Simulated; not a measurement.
AlGaN2, ordered on the wurtzite lattice (P3m1) with 8 atoms a cell at its r2SCAN geometry, run at 3 levels of theory. (Calculated; non-magnetic; the phase may be known or hypothetical.)

The PBE+SOC input:
```yaml
crystal:
  lattice:
    - [3.1441862093, 0.0, 0.0]
    - [-1.5720931046, 2.7229451315, 0.0]
    - [0.0, 0.0, 10.1771901798]
  atoms:
    - { symbol: Al, position: [0.3333333333, 0.6666666667, 0.0019770321] }
    - { symbol: Ga, position: [0.3333333333, 0.6666666667, 0.4963052748] }
    - { symbol: Al, position: [0.6666666667, 0.3333333333, 0.2455518823] }
    - { symbol: Ga, position: [0.6666666667, 0.3333333333, 0.7524408572] }
    - { symbol: "N", position: [0.3333333333, 0.6666666667, 0.1881416087] }
    - { symbol: "N", position: [0.3333333333, 0.6666666667, 0.6885464932] }
    - { symbol: "N", position: [0.6666666667, 0.3333333333, 0.4316343864] }
    - { symbol: "N", position: [0.6666666667, 0.3333333333, 0.9454024653] }
kpoints:
  mp_grid: { grid: [12, 12, 4] }
  band_path:
    path:
      - [0.0, 0.0, 0.0]
      - [0.5, 0.0, 0.0]
      - [0.3333333333, 0.3333333333, 0.0]
      - [0.0, 0.0, 0.5]
      - [0.5, 0.0, 0.5]
      - [0.3333333333, 0.3333333333, 0.5]
    npoints: 1
hamiltonian:
  xc: pbe
scf:
  occupations: { method: fixed }
  n_extra_bands: 12
magnetization:
  noncollinear: true
  spin_orbit: true
output:
  forces: true
  stress: true
  eigenvalues: true
```

Main results, then, where recorded, the levels near the gap in eV from the Fermi energy (columns number the bands from 0), one row a point of the path (Γ, M, K, A, L, H):
```
Crystal: 8 atoms, lattice volume = 87.131 Å³
Symmetry: 6 space group operations + 6 with time reversal
Magnetic group: BNS 156.50 (UNI 1280)
```
```
Basis set: ecut = 420 eV, 1679 PW (Γ)
k-points: 69 of 576 (time reversal used)
SCF converged after 10 iterations
Free energy (F): -10184.404527 eV
Fermi energy:    8.693109 eV
--- Forces (eV/Å), atoms counted from 1 ---
  atom   1  Al      0.00000      0.00000      0.00205
  atom   2  Ga      0.00000      0.00000      0.00137
  atom   3  Al      0.00000      0.00000    -0.04210
  atom   4  Ga      0.00000      0.00000      0.04424
  atom   5  N       0.00000      0.00000      0.02289
  atom   6  N       0.00000      0.00000    -0.02189
  atom   7  N       0.00000      0.00000    -0.08033
  atom   8  N       0.00000      0.00000      0.07368
--- Stress (GPa, compression-positive) ---
        5.463231       0.000000       0.000000
        0.000000       5.463231       0.000000
        0.000000       0.000000       5.425571
  P = ⅓ Tr σ = 5.4507 GPa (54.507 kbar)
```
```tsv
band_46	band_47	band_48	band_49	band_50	band_51	band_52	band_53	band_54	band_55	band_56	band_57
-0.179	-0.179	-0.009	-0.009	0.000	0.000	2.778	2.778	4.708	4.708	5.291	5.291
-1.814	-1.814	-1.765	-1.765	-0.985	-0.985	4.613	4.613	4.647	4.647	5.379	5.379
-2.740	-2.738	-1.312	-1.307	-1.307	-1.302	4.908	4.911	6.718	6.733	6.753	6.764
-0.440	-0.440	-0.027	-0.027	-0.017	-0.017	3.541	3.541	4.150	4.150	5.184	5.184
-1.502	-1.502	-1.346	-1.346	-1.190	-1.190	4.204	4.204	4.879	4.879	5.314	5.314
-2.070	-2.063	-1.954	-1.945	-1.885	-1.881	5.514	5.528	5.919	5.932	7.098	7.115
```

The PBE+SOC gap is direct at Γ: 2.78 eV.

**Question.** In the first input these blocks are replaced (the band path and keys that only write files left aside):
```yaml
hamiltonian:
  xc: r2scan
scf:
  occupations: { method: fixed }
  n_extra_bands: 6
```
(magnetization left out)
What comes out?

**Answer.**
```
Basis set: ecut = 500 eV, 2185 PW (Γ)
k-points: 69 of 576 (time reversal used)
SCF converged after 8 iterations
Free energy (F): -10209.689743 eV
Fermi energy:    8.438785 eV
--- Forces (eV/Å), atoms counted from 1 ---
  atom   1  Al      0.00000      0.00000      0.00065
  atom   2  Ga      0.00000      0.00000    -0.00076
  atom   3  Al      0.00000      0.00000    -0.00148
  atom   4  Ga      0.00000      0.00000      0.00168
  atom   5  N       0.00000      0.00000      0.00063
  atom   6  N       0.00000      0.00000    -0.00038
  atom   7  N       0.00000      0.00000    -0.00162
  atom   8  N       0.00000      0.00000      0.00052
--- Stress (GPa, compression-positive) ---
       -0.003680       0.000000       0.000000
        0.000000      -0.003680       0.000000
        0.000000       0.000000       0.008057
  P = ⅓ Tr σ = 0.0002 GPa (0.002 kbar)
```
```tsv
band_23	band_24	band_25	band_26	band_27	band_28
-0.190	0.000	0.000	3.267	5.273	5.914
-1.871	-1.821	-1.021	5.178	5.208	5.981
-2.820	-1.357	-1.354	5.435	7.377	7.420
-0.463	-0.016	-0.016	4.005	4.699	5.811
-1.537	-1.403	-1.222	4.760	5.416	5.916
-2.120	-1.992	-1.937	6.092	6.445	7.764
```
The r2SCAN gap is direct at Γ: 3.27 eV. The mean stress is close to zero (0.00 GPa).

**Question.** Another run on the same cell gave
```
Basis set: ecut = 420 eV, 1679 PW (Γ)
k-points: 14 of 72 (time reversal used)
hybrid outer 1: dexx = +2.417e-2 eV, tail = 6.81e-5 eV
hybrid outer 2: dexx = +1.378e-6 eV, tail = 3.68e-8 eV, Δε = 3.07e-3 eV, ΔF = 5.63e-3 eV/Å
hybrid SCF converged: 2 outer / 12 inner (+3 warm-up)
Free energy (F): -10186.185205 eV
Fermi energy:    7.829407 eV
--- Forces (eV/Å), atoms counted from 1 ---
  atom   1  Al      0.00000      0.00000      0.03883
  atom   2  Ga      0.00000      0.00000    -0.06142
  atom   3  Al      0.00000      0.00000    -0.00822
  atom   4  Ga      0.00000      0.00000    -0.00937
  atom   5  N       0.00000      0.00000      0.00213
  atom   6  N       0.00000      0.00000      0.02243
  atom   7  N       0.00000      0.00000      0.02894
  atom   8  N       0.00000      0.00000    -0.01363
--- Stress (GPa, compression-positive) ---
       -0.179852       0.000000       0.000000
        0.000000      -0.179852       0.000000
        0.000000       0.000000      -0.605319
  P = ⅓ Tr σ = -0.3217 GPa (-3.217 kbar)
```
```tsv
band_23	band_24	band_25	band_26	band_27	band_28
-0.187	0.000	0.000	4.090	6.173	6.718
-1.945	-1.904	-1.065	5.915	5.940	6.680
-2.977	-1.408	-1.406	6.121	8.207	8.256
-0.485	-0.019	-0.019	4.868	5.509	6.629
-1.598	-1.462	-1.281	5.497	6.141	6.641
-2.236	-2.067	-2.033	6.803	7.177	8.657
```
Which level of theory gave it?

**Answer.** It is HSE06, judged by the exchange loop and the size of the gap (a near hybrid could fit too), on 6×6×2; the blocks that differ from the first input, but for the band path:
```yaml
kpoints:
  mp_grid: { grid: [6, 6, 2] }
hamiltonian:
  xc: hse06
scf:
  occupations: { method: fixed }
  n_extra_bands: 6
```
(magnetization left out)
The HSE06 gap is direct at Γ: 4.09 eV. The mean pressure at these positions is -0.3 GPa, compression counted positive. (The program warns that its thresholds are loose for a hybrid's stress.)

The hybrids run on coarser meshes, which limits their stresses and small splittings of levels.

Totals of different functionals, or with and without spin-orbit coupling, can't be compared.

Only the levels marked +SOC include spin-orbit coupling.

Time and hardware: 6 timed runs behind this (inputs of 8 atoms) took 2.7 to 28 s of wall time each (median 11 s), on 4 threads of AMD EPYC 9R45 (Zen 5). Of these: PBE band structure, 2.7 s; r2SCAN single point, 3.8 s; r2SCAN relaxation, 9.6 s; PBE relaxation, 14 s; HSE06 single point, 28 s. Launch command: `dft run input.yaml --threads 4 --pin off --max-ram 6451MiB --backend cpu --events-out ev --progress --plain --runs-dir out`. This isn't a like-for-like benchmark. The hosts were shared, so the times are rough. The program was a development build.
